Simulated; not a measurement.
# Ba3Os: from a trial structure to a relaxed crystal

The calculation used DFT PBE, scalar-relativistic, plane waves, PAW. Cutoff 420 eV, Γ-centred k mesh, Gaussian smearing, no spin polarisation in the final step.

The start puts Ba3Os on the A15 structure type (Pm-3n, No. 223), with Os in place of Si, Ba in place of Cr, at a guessed volume.

```yaml
crystal:
  lattice:
    - [6.39699, 0.00000, 0.00000]
    - [0.00000, 6.39699, 0.00000]
    - [0.00000, 0.00000, 6.39699]
  atoms:
    - { symbol: Ba, position: [0.00000, 0.50000, 0.25000] }
    - { symbol: Ba, position: [0.00000, 0.50000, 0.75000] }
    - { symbol: Ba, position: [0.25000, 0.00000, 0.50000] }
    - { symbol: Ba, position: [0.75000, 0.00000, 0.50000] }
    - { symbol: Ba, position: [0.50000, 0.75000, 0.00000] }
    - { symbol: Ba, position: [0.50000, 0.25000, 0.00000] }
    - { symbol: Os, position: [0.00000, 0.00000, 0.00000] }
    - { symbol: Os, position: [0.50000, 0.50000, 0.50000] }
```

Cell and atoms relax at zero pressure; the relaxation can't lower the symmetry of the start.

Energies over the elements count from the elements' standard structures at the same level, with no empirical corrections.

(1) What does it relax into?

(2) What are its volume, energy, density and gap?

## Answers

(1) It keeps Pm-3n (No. 223). The result has the A15 structure. Conventional cell: a = 6.457 Å. Around Ba lie 2 Ba at 3.23 Å, 4 Os at 3.61 Å and 8 Ba at 3.95 Å; around Os lie 12 Ba at 3.61 Å.

Space group Pm-3n (No. 223). a = 6.457 Å, b = 6.457 Å, c = 6.457 Å, α = 90.00°, β = 90.00°, γ = 90.00°
```json
{"atom": "Ba", "site": "6c", "symmetry": "-4m.2", "x": "0.0000", "y": "0.5000", "z": "0.2500"}
{"atom": "Os", "site": "2a", "symmetry": "m-3.", "x": "0.0000", "y": "0.0000", "z": "0.0000"}
```

(2) The volume per atom is 33.65 Å³, the density is 7.43 g/cm³ and the energy over the elements is 0.83 eV/atom. The gap on the 6×6×6 mesh is 0 eV (a metal).

The final run used a 6×6×6 mesh on its 8-atom cell and 0.10 eV smearing. For metals, differences of a few meV/atom aren't resolved. Spin–orbit coupling is left out. Symmetry constrained the relaxation, so the result can be a saddle point.

Time and hardware: 4 timed runs behind this took 3.5 to 98 s of wall time each, on one thread of Arm Neoverse V1 (where recorded). Among them: PBE single point, 12 s; PBE cell relaxation, 98 s. Launch command of the longest: `dft run input.yaml --threads 1 --pin off --max-ram 2560MiB --backend cpu --events-out ev --progress --plain --runs-dir out`. The times give a sense of scale, and aren't a controlled comparison. Some hosts were shared with other jobs. The program was a development build.
